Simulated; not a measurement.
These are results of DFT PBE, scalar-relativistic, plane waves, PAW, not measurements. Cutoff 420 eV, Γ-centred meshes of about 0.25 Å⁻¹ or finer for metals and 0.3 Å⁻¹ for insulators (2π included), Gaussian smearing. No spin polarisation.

Relaxed structures of Cs3LuO3, with energies over the first row. Coordination counts O atoms around Cs and Lu (those within 1.25 times the shortest such distance or 1.15 times the sum of covalent radii; a plus sign parts nearer from farther groups; a slash parts the counts of unlike sites).

| # | form | sites | V (Å³/atom) | coordination | ΔE (meV/atom) |
| --- | --- | --- | --- | --- | --- |
| 1 | Immm | Cs 4j, 2c; Lu 2a; O 4g, 2b | 28.5 | Cs 3/4, Lu 2+2 | 0 |
| 2 | Pm-3m | Cs 3d; Lu 1b; O 3c | 24.4 | Cs 4, Lu 6 | 189 |

A further structure, relaxed alike:

```yaml
crystal:
  lattice:
    - [4.07956, 0.00000, 0.00000]
    - [0.00000, 4.07956, 0.00000]
    - [0.00000, 0.00000, 12.70682]
  atoms:
    - { symbol: Cs, position: [0.50000, 0.50000, 0.24870] }
    - { symbol: Cs, position: [0.50000, 0.50000, 0.75130] }
    - { symbol: Cs, position: [0.00000, 0.00000, 0.00000] }
    - { symbol: Lu, position: [0.00000, 0.00000, 0.50000] }
    - { symbol: O, position: [0.00000, 0.00000, 0.34084] }
    - { symbol: O, position: [0.00000, 0.00000, 0.65916] }
    - { symbol: O, position: [0.50000, 0.50000, 0.00000] }
```

Problem. Place it among the others.

Solution. It falls between rows 1 and 2, 128 meV/atom above row 1, with space group P4/mmm (No. 123) and 30.2 Å³/atom. Counting O atoms around Cs and Lu, this cell has Cs 4/5, Lu 2 and row 1 has Cs 3/4, Lu 2+2. Around Cs on a site of symmetry 4mm lie 5 O at 3.11–3.16 Å, 8 Cs at 4.08–4.28 Å and 4 Lu at 4.30 Å; Cs on a site of symmetry 4/mmm has 4 O at 2.88 Å; around Lu lie 2 O at 2.02 Å, 4 Lu at 4.08 Å and 8 Cs at 4.30 Å; O on a site of symmetry 4mm has 1 Lu at 2.02 Å and 4 Cs at 3.11 Å; 1 more site not described.

A magnetic state wasn't ruled out in cells without spin, among them P4/mmm. With atoms moved at random, row 1 (by 0.53 eV/atom) fell into a lower structure. Row 2 and the further cell had no clear such test and can be saddle points.

Wall times, where recorded: PBE cell relaxation (3 runs, 7 atoms), 89 s to 7.1 min each on one thread; PBE phonon run, 20 min on 3 threads. They ran on Arm Neoverse V1. Launch command of the longest: `dft run input.yaml --threads 3 --pin off --max-ram 7680MiB --backend cpu --events-out ev --progress --plain --runs-dir out`. Each time covers all that its run computed. The hosts were shared with other jobs. The program was a development build.
